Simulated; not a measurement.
Recipe of this trial structure of Zr₂F₃: random cell by space group and Wyckoff sites (Pmmm, No. 47). The dimensions are guesses.

```
Zr F
1.0
     3.46889    0.00000    0.00000
     0.00000    3.91490    0.00000
     0.00000    0.00000    6.16726
Zr F
2 3
Cartesian
  0.0000 1.9575 4.5239
  0.0000 1.9575 1.6433
  2.3562 1.9575 0.0000
  1.1127 1.9575 0.0000
  0.0000 1.9575 3.0836
```

These are results of DFT PBE, scalar-relativistic, plane waves, PAW, not measurements. Cutoff 420 eV, Gaussian smearing, Γ-centred meshes. Cell and atoms relax first on a coarse mesh and then on a finer one. In between, the cell is made exact in the group found at 0.06 Å. In metals the finer mesh still leaves noise of several meV/atom or more. The steps can't lower the symmetry of their start. No spin polarisation.

A guess keeps its type if space group and coordination stay and the shape of the cell changes little (axis ratios within about 15 %, angles within 6°); the volume may change.

Task: Does it keep its structure type, or change into something else?

Result: It doesn't keep its type. The symmetry stays Pmmm (No. 47). The volume per atom grows by 36.5 %, from 16.8 to 22.9 Å³. The shortest distance goes from 1.24 Å (F–F) to 2.09 Å (Zr–F). Counting neighbours within 15 % of an atom's shortest distance, the start has F 1/2, Zr 1 and the end F 2, Zr 3. In detail, at the end Zr is surrounded by 3 F at 2.09–2.12 Å and 2 Zr at 2.98 Å; F on a site of symmetry m2m is surrounded by 2 Zr at 2.12 Å; F on a site of symmetry mmm is surrounded by 2 Zr at 2.09 Å.

```cif
data_structure
_symmetry_space_group_name_H-M 'Pmmm'
_symmetry_Int_Tables_number 47
_cell_length_a 2.9806
_cell_length_b 5.0353
_cell_length_c 7.6152
_cell_angle_alpha 90.000
_cell_angle_beta 90.000
_cell_angle_gamma 90.000
_cell_volume 114.29
loop_
_atom_site_label
_atom_site_type_symbol
_atom_site_symmetry_multiplicity
_atom_site_Wyckoff_symbol
_atom_site_fract_x
_atom_site_fract_y
_atom_site_fract_z
_atom_site_occupancy
Zr1 Zr 2 s 0.50000 0.00000 0.77486 1
F1 F 2 o 0.50000 0.75405 0.00000 1
F2 F 1 d 0.50000 0.00000 0.50000 1
```

The last run used a 12×8×6 mesh (in the run's order of axes) for its 5-atom cell and Gaussian smearing of 0.10 eV. Weakly bound directions are ill-defined at this level, which has no dispersion term. An odd number of electrons in the primitive cell allows no gap without spin; a larger cell or a magnetic state could open one. The cell is a metal run without spin, though a test with spin on the coarse mesh kept 0.3 μB a cell, so a magnetic state probably lies lower. A structure relaxed within its symmetry needn't be a true minimum. Another cell of Zr2F3 relaxed alike, in P-3m1, lies 237 meV/atom lower, so this cell isn't the stable form at this level.

In counts of neighbours, a slash parts the counts of unlike sites.

Wall-clock times with 5 atoms in the input, where recorded: PBE single point (2 runs), 9.9 to 56 s each; PBE cell relaxation (4 runs), 53 s to 6.8 min each. They ran on one thread of Intel Xeon at 2.5 GHz (Skylake/Cascade Lake). Launch command: `dft run input.yaml --threads 1 --pin off --max-ram 2560MiB --backend cpu --events-out ev --progress --plain --runs-dir out`. Each time covers all that its run computed. The hosts were shared with other jobs. The program was a development build.
